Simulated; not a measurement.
**LiBH4: stable or not**

It was reached by relaxing an invented guess, and it needn't be the stable form of this composition.

Theory: DFT PBE, scalar-relativistic, plane waves, PAW. The final run on the 12-atom cell used 420 eV, a Γ-centred 6×6×4 mesh, 0.02 eV smearing and no spin polarisation.

```cif
data_structure
_symmetry_space_group_name_H-M 'P1'
_symmetry_Int_Tables_number 1
_cell_length_a 4.1653
_cell_length_b 4.2523
_cell_length_c 6.6957
_cell_angle_alpha 85.565
_cell_angle_beta 80.857
_cell_angle_gamma 60.705
_cell_volume 102.11
loop_
_atom_site_label
_atom_site_type_symbol
_atom_site_symmetry_multiplicity
_atom_site_Wyckoff_symbol
_atom_site_fract_x
_atom_site_fract_y
_atom_site_fract_z
_atom_site_occupancy
Li1 Li 1 a 0.58080 0.71597 0.92796 1
Li2 Li 1 a 0.29609 0.28419 0.42809 1
B1 B 1 a 0.34093 0.33597 0.05088 1
B2 B 1 a 0.67552 0.66395 0.55073 1
H1 H 1 a 0.22602 0.13902 0.13717 1
H2 H 1 a 0.58059 0.18541 0.90673 1
H3 H 1 a 0.08709 0.61039 0.99087 1
H4 H 1 a 0.90727 0.57623 0.66633 1
H5 H 1 a 0.48210 0.42580 0.16726 1
H6 H 1 a 0.69515 0.38836 0.49292 1
H7 H 1 a 0.36434 0.86237 0.63722 1
H8 H 1 a 0.76410 0.81233 0.40522 1
```

Formation energies are uncorrected and refer to the elements' standard structures at the same level (H₂ as a molecule).

**Question.** These tests were run: energy against the elements; phonons on a 2×2×1 q mesh. What do they show?

**Answer.**

| test | result |
| --- | --- |
| energy against the elements | −0.326 eV/atom |
| phonons on a 2×2×1 q mesh | no imaginary mode on the mesh, but the interpolation dips to 16i cm⁻¹ between its points |

It fails none of these tests outright. Other phases of the system weren't compared here, so this isn't yet thermodynamic stability. Undecided within the accuracy: phonons on a 2×2×1 q mesh.

With hydrogen, zero-point motion can shift formation energies by some tens of meV/atom. The run for the phonons used a 6×6×4 k mesh.

Wall time of the runs, where recorded: PBE single point (12 atoms), 3.6 s; PBE cell relaxation (12 atoms), 27 s; PBE phonon run, 6.9 min. They ran on 4 threads of Arm Neoverse V1. Launch command: `dft run input.yaml --threads 4 --pin off --max-ram 8192MiB --backend cpu --events-out ev --progress --plain --runs-dir out`. This isn't a like-for-like benchmark. The hosts were shared, and the program was a development build.
